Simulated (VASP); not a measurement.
# Rh (I4/mmm) in VASP: single point with PBE

Aim: the single point of Rh with PBE.

Program: VASP 6.6.1. These are calculated values, not measurements. Logs are shortened: lines on timing, memory, paths and dates and some standing lists are left out, and cuts for length are marked.

## Step 1: The structure

The structure is tetragonal, space group I4/mmm (No. 139). The conventional cell has a = 3.163 Å, b = 3.163 Å, c = 2.604 Å, α = 90.00°, β = 90.00°, γ = 90.00°. Rh (site symmetry 4/mmm) is surrounded by 10 Rh at 2.59 to 2.60 Å.

The cell was built by a generator and needn't be a form met in nature.

## Step 2: Single point, PBE

INCAR reads:

```
PREC = Accurate
ENCUT = 520
EDIFF = 1E-7
ISMEAR = -1
SIGMA = 0.1
LREAL = False
LASPH = True
NELM = 80
ALGO = Fast
ISIF = 2
LWAVE = False
LCHARG = False
GGA = PE
NBANDS = 14
```

KPOINTS reads:

```
regular mesh
0
Gamma
  16 16 15
```

POSCAR reads:

```
Rh
1.0
   -1.5815130000      1.5815130000      1.3021390000
    1.5815130000     -1.5815130000      1.3021390000
    1.5815130000      1.5815130000     -1.3021390000
Rh
1
Direct
    0.0000000000      0.0000000000      0.0000000000
```

Potentials or basis: VASP PAW PBE potentials, release 64 (Rh_pv).

Command:

```sh
cat potpaw_PBE.64/Rh_pv/POTCAR > POTCAR
mpirun -np 1 vasp_std > vasp.out
```

OUTCAR:

```text
PREC = Accurate
   ENCUT = 520
   EDIFF = 1E-7
   ISMEAR = -1
   LREAL = False
   LASPH = True
   NELM = 80
   ISIF = 2
   GGA = PE

 ion  position               nearest neighbor table
   1  0.000  0.000  0.000-

  LATTYP: Found a body centered tetragonal cell.
 ALAT       =     3.1630260000
 C/A-ratio  =     0.8233501716

  Lattice vectors:

 A1 = (  -1.5815130000,   1.5815130000,   1.3021390000)
 A2 = (   1.5815130000,  -1.5815130000,   1.3021390000)
 A3 = (   1.5815130000,   1.5815130000,  -1.3021390000)

Analysis of symmetry for initial positions (statically):
=====================================================================
 Subroutine PRICEL returns:
 Original cell was already a primitive cell.

 Routine SETGRP: Setting up the symmetry group for a
 body centered tetragonal supercell.

 Subroutine GETGRP returns: Found 16 space group operations
 (whereof 16 operations were pure point group operations)
 out of a pool of 16 trial point group operations.

The static configuration has the point symmetry D_4h.

Analysis of symmetry for dynamics (positions and initial velocities):
=====================================================================
 Subroutine PRICEL returns:
 Original cell was already a primitive cell.

 Routine SETGRP: Setting up the symmetry group for a
 body centered tetragonal supercell.

 Subroutine GETGRP returns: Found 16 space group operations
 (whereof 16 operations were pure point group operations)
 out of a pool of 16 trial point group operations.

The dynamic configuration has the point symmetry D_4h.

 Subroutine INISYM returns: Found 16 space group operations
 (whereof 16 operations are pure point group operations),
 and found     1 'primitive' translations

----------------------------------------------------------------------------------------

                                     Primitive cell

  volume of cell :      13.0276

  direct lattice vectors                    reciprocal lattice vectors
    -1.581513000  1.581513000  1.302139000     0.000000000  0.316152950  0.383983584
     1.581513000 -1.581513000  1.302139000     0.316152950  0.000000000  0.383983584
     1.581513000  1.581513000 -1.302139000     0.316152950  0.316152950  0.000000000

  length of vectors
     2.588036459  2.588036459  2.588036459     0.497389264  0.497389264  0.447107789

  position of ions in fractional coordinates (direct lattice)
     0.000000000  0.000000000  0.000000000

  ion indices of the primitive-cell ions
   primitive index   ion index
                 1           1

----------------------------------------------------------------------------------------

 KPOINTS: regular mesh

Automatic generation of k-mesh.
 Grid dimensions read from file:
 generate k-points for:   16   16   15

 Generating k-lattice:

  Cartesian coordinates                     Fractional coordinates (reciprocal lattice)
     0.000000000  0.019759559  0.023998974     0.062500000  0.000000000  0.000000000
     0.019759559  0.000000000  0.023998974     0.000000000  0.062500000  0.000000000
     0.021076863  0.021076863  0.000000000     0.000000000  0.000000000  0.066666667

  Length of vectors
     0.031086829  0.031086829  0.029807186

  Shift w.r.t. Gamma in fractional coordinates (k-lattice)
     0.000000000  0.000000000  0.000000000

 -----------------------------------------------------------------------------
|                                                                             |
|           W    W    AA    RRRRR   N    N  II  N    N   GGGG   !!!           |
|           W    W   A  A   R    R  NN   N  II  NN   N  G    G  !!!           |
|           W    W  A    A  R    R  N N  N  II  N N  N  G       !!!           |
|           W WW W  AAAAAA  RRRRR   N  N N  II  N  N N  G  GGG   !            |
|           WW  WW  A    A  R   R   N   NN  II  N   NN  G    G                |
|           W    W  A    A  R    R  N    N  II  N    N   GGGG   !!!           |
|                                                                             |
|     Your reciprocal lattice and k-lattice belong to different lattice       |
|     classes:                                                                |
|                                                                             |
|        The reciprocal lattice is body-centered tetragonal,                  |
|        whereas your k-lattice is base-centered monoclinic.                  |
|                                                                             |
|     Results are often still useful ...                                      |
|                                                                             |
 -----------------------------------------------------------------------------

 WARNING: IBZKPT: internal override: KBLOWUP is changed to .FALSE.
      ... skipping the blow-up phase ...

 Subroutine IBZKPT returns following result:
 ===========================================

 Found   1025 irreducible k-points:

 Following reciprocal coordinates:
            Coordinates               Weight
  0.000000  0.000000  0.000000      1.000000
  0.062500  0.000000  0.000000      4.000000
  0.125000  0.000000  0.000000      4.000000
  0.187500 -0.000000  0.000000      4.000000
  0.250000  0.000000  0.000000      4.000000
  0.312500  0.000000  0.000000      4.000000
[... 16 lines left out ...]
 -0.125000  0.062500  0.000000      4.000000
 -0.062500  0.062500  0.000000      2.000000
 [... further k-points ...]
   k-points           NKPTS =   1025   k-points in BZ     NKDIM =   1025   number of bands    NBANDS=     14
   number of dos      NEDOS =    301   number of ions     NIONS =      1
   total plane-waves  NPLWV =   8000
   dimension x,y,z NGX =    20 NGY =   20 NGZ =   20
   dimension x,y,z NGXF=    40 NGYF=   40 NGZF=   40
   ions per type =               1
   NGX,Y,Z   is equivalent  to a cutoff of  12.85, 12.85, 12.85 a.u.
   NGXF,Y,Z  is equivalent  to a cutoff of  25.69, 25.69, 25.69 a.u.
 SYSTEM =  unknown system
   PREC   = accura    normal or accurate (medium, high low for compatibility)
   ISTART =      0    job   : 0-new  1-cont  2-samecut
   ICHARG =      2    charge: 1-file 2-atom 10-const
   ISPIN  =      1    spin polarized calculation?
   LNONCOLLINEAR =      F non collinear calculations
   LSORBIT =      F    spin-orbit coupling
   LASPH  =      T    aspherical Exc in radial PAW
   ENCUT  =  520.0 eV  38.22 Ry    6.18 a.u.   4.81  4.81  4.81*2*pi/ulx,y,z
   NELM   =     80;   NELMIN=  2; NELMDL= -5     # of ELM steps
   EDIFF  = 0.1E-06   stopping-criterion for ELM
   LREAL  =      F    real-space projection
   EDIFFG = 0.1E-05   stopping-criterion for IOM
   NSW    =      0    number of steps for IOM
   IBRION =     -1    ionic relax: 0-MD 1-quasi-New 2-CG
   NFREE  =      0    steps in history (QN), initial steepest desc. (CG)
   ISIF   =      2    stress and relaxation
   ISYM   =      2    0-nonsym 1-usesym 2-fastsym
   POTIM  = 0.5000    time-step for ionic-motion
   TEBEG  =    0.0;   TEEND  =   0.0 temperature during run
   PSTRESS=    0.0 pullay stress
   NELECT =      15.0000    total number of electrons
   NUPDOWN=      -1.0000    fix difference up-down
   EMIN   =  10.00;   EMAX   =-10.00  energy-range for DOS
   EFERMI =   0.00;   METHOD = LEGACY
   ISMEAR =    -1;   SIGMA  =   0.10  broadening in eV -4-tet -1-fermi 0-gaus
   EFERMI_NEDOS =   21; number of points for ismear=-14 and -15
   IALGO  =     68    algorithm
   IMIX   =      4    mixing-type and parameters
     AMIX     =   0.40;   BMIX     =  1.00
     AMIX_MAG =   1.60;   BMIX_MAG =  1.00
  volume/ion in A,a.u.               =      13.03        87.91
  Fermi-wavevector in a.u.,A,eV,Ry     =   1.715870  3.242523 40.058391  2.944209
  Thomas-Fermi vector in A             =   2.793161
   LORBIT       =      0    0 simple, 1 ext, 2 COOP (PROOUT), +10 PAW based schemes
   GGA     = PE    functional components
   LHFCALC =     F    Hartree Fock is set to
   AEXX    =    0.0000 exact exchange contribution
   IVDW    =     0    specifies the selected vdW correction
   LEPSILON=     F    determine dielectric tensor
   LRPA    =     F    only Hartree local field effects (RPA)
 non-spin polarized calculation
 RMM-DIIS sequential band-by-band and
  energy-cutoff  :      520.00
  volume of cell :       13.03
 maximum number of plane-waves:       362
   NGX =  9   NGY =  9   NGZ =  9

 number of electron      14.9999998 magnetization

 Free energy of the ion-electron system (eV)
  ---------------------------------------------------
  ext. energy  EPLUGINS =         0.00000000
  ---------------------------------------------------
  free energy    TOTEN  =        -6.94156482 eV

  energy without entropy =       -6.89560674  energy(sigma->0) =       -6.91858578

 E-fermi :  12.7239     XC(G=0): -14.3572

 val. band max:       12.7229319384   @ k =  -0.0625  -0.2500   0.0667
 cond. band min:      12.7245666995   @ k =  -0.1250   0.0625   0.2000
 fundamental gap:      0.0016347612
 Fermi energy:        12.7239335621

 k-point     1 :       0.0000    0.0000    0.0000
  band No.  band energies     occupation
      1     -33.5431      2.00000
      2     -33.4031      2.00000
      3     -33.4031      2.00000
      4       4.5835      2.00000
      5       8.4167      2.00000
      6      10.3591      2.00000
      7      10.4361      2.00000
      8      10.4361      2.00000
      9      13.1213      0.03691
     10      30.1106      0.00000
     11      30.1106      0.00000
     12      33.4813      0.00000
     13      34.9906      0.00000
     14      42.2995      0.00000

 k-point     2 :       0.0625    0.0000    0.0000
  band No.  band energies     occupation
      1     -33.5735      2.00000
      2     -33.4159      2.00000
      3     -33.4143      2.00000
      4       4.7768      2.00000
      5       8.4786      2.00000
      6      10.3192      2.00000
      7      10.4040      2.00000
      8      10.4845      2.00000
      9      13.0292      0.09016
     10      30.3571      0.00000
[... 362 lines left out ...]
 k-point    24 :      -0.0625    0.0625    0.0000
  band No.  band energies     occupation
      1     -33.5504      2.00000
      2     -33.4378      2.00000
      3     -33.4010      2.00000
      4       4.7355      2.00000
      5       8.4572      2.00000
      6      10.2901      2.00000
      7      10.3946      2.00000
      8      10.5519      2.00000
      9      13.0697      0.06107
     10      30.1527      0.00000
     11      30.2354      0.00000
     12      33.4813      0.00000
     13      35.1949      0.00000
     14      40.1679      0.00000

 [... further k-points ...]

------------------------ aborting loop because EDIFF is reached ----------------------------------------

  FORCE on cell =-STRESS in cart. coord.  units (eV):
  Direction    XX          YY          ZZ          XY          YZ          ZX
  --------------------------------------------------------------------------------------
  -------------------------------------------------------------------------------------
  Total        2.5135927      2.5135927      2.6821593      0.0000000      0.0000000      0.0000000
  in kB      309.1310465    309.1310465    329.8619984      0.0000000      0.0000000      0.0000000
  external PRESSURE =     316.0413638 kB  Pullay stress =       0.0000000 kB

 VOLUME and BASIS-vectors are now :
 -----------------------------------------------------------------------------
  energy-cutoff  :      520.00
  volume of cell :       13.03
      direct lattice vectors                 reciprocal lattice vectors
    -1.581513000  1.581513000  1.302139000     0.000000000  0.316152950  0.383983584
     1.581513000 -1.581513000  1.302139000     0.316152950  0.000000000  0.383983584
     1.581513000  1.581513000 -1.302139000     0.316152950  0.316152950  0.000000000

 POSITION                                       TOTAL-FORCE (eV/Angst)
 -----------------------------------------------------------------------------------
      0.00000      0.00000      0.00000        -0.000000      0.000000      0.000000
 -----------------------------------------------------------------------------------
    total drift:                                0.000000     -0.000000      0.000000

  FREE ENERGIE OF THE ION-ELECTRON SYSTEM (eV)
  ---------------------------------------------------
  free  energy   TOTEN  =        -6.9415648180 eV

  energy  without entropy=       -6.8956067427  energy(sigma->0) =       -6.91858578
```

Wall time 4 min (1 thread of Intel Xeon Platinum 8375C at 2.90GHz (Ice Lake), shared host); peak memory 0.27 GiB.

What came out:

```
Free energy            : -6.9416 eV
Pressure               : 31.6 GPa
Band gap on the k mesh : none (metal or under the smearing width)
```

Caveat: the pressure on the cell as given is tens of GPa.
